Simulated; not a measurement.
# Nb3MoS8: relaxed-ion elastic tensor

These are results of DFT PBE, scalar-relativistic, plane waves, PAW, not measurements. Cutoff 420 eV, 12×12×2 k-points (Γ-centred), Fermi-Dirac smearing of 0.15 eV. No spin polarisation.

Equilibrium structure at this level:
```
CELL_PARAMETERS angstrom
3.31072 0.00000 0.00000
-1.65536 2.86716 0.00000
0.00000 0.00000 29.41129
ATOMIC_POSITIONS crystal
Nb 0.66667 0.33333 0.00000
Nb 0.66667 0.33333 0.24858
Nb 0.66667 0.33333 0.75142
Mo 0.66667 0.33333 0.50000
S 0.00000 0.00000 0.05354
S 0.00000 0.00000 0.30216
S 0.00000 0.00000 0.55177
S 0.00000 0.00000 0.80491
S 0.00000 0.00000 0.94646
S 0.00000 0.00000 0.19509
S 0.00000 0.00000 0.44823
S 0.00000 0.00000 0.69784
```

The structure comes from a generated guess, relaxed at this level; another structure or a mixture of phases may lie lower. In a metal, frequencies and elastic constants depend on the k mesh and the smearing, soft modes and shear constants most. No dispersion correction is applied, so modes and constants that involve weak contacts between layers, chains or molecules come out too soft.

Problem. Give the relaxed-ion elastic constants (GPa, Voigt order xx yy zz yz xz xy, on the Cartesian axes of the cell above).

Solution.
```
146.6  49.0   0.4   0.0   0.0   0.0
 49.0 146.6   0.4   0.0   0.0   0.0
  0.4   0.4   3.3   0.0   0.0   0.0
  0.0   0.0   0.0  -0.2   0.0   0.0
  0.0   0.0   0.0   0.0  -0.2   0.0
  0.0   0.0   0.0   0.0   0.0  48.8
```

Problem. Is the crystal stable against homogeneous strain?

Solution. Too close to call: the least eigenvalue is -0.2 GPa, within what the k mesh leaves open in a metal.

The PBE elastic-constant run behind this (12 atoms in its input) took 40 min on 4 threads of Intel Xeon at 2.5 GHz (Skylake/Cascade Lake), with a peak memory of 1.8 GiB. Launch command: `dft run input.yaml --threads 4 --pin off --max-ram 8192MiB --backend cpu --events-out ev --progress --plain --runs-dir out`. The host was shared with other jobs. The program was a development build.
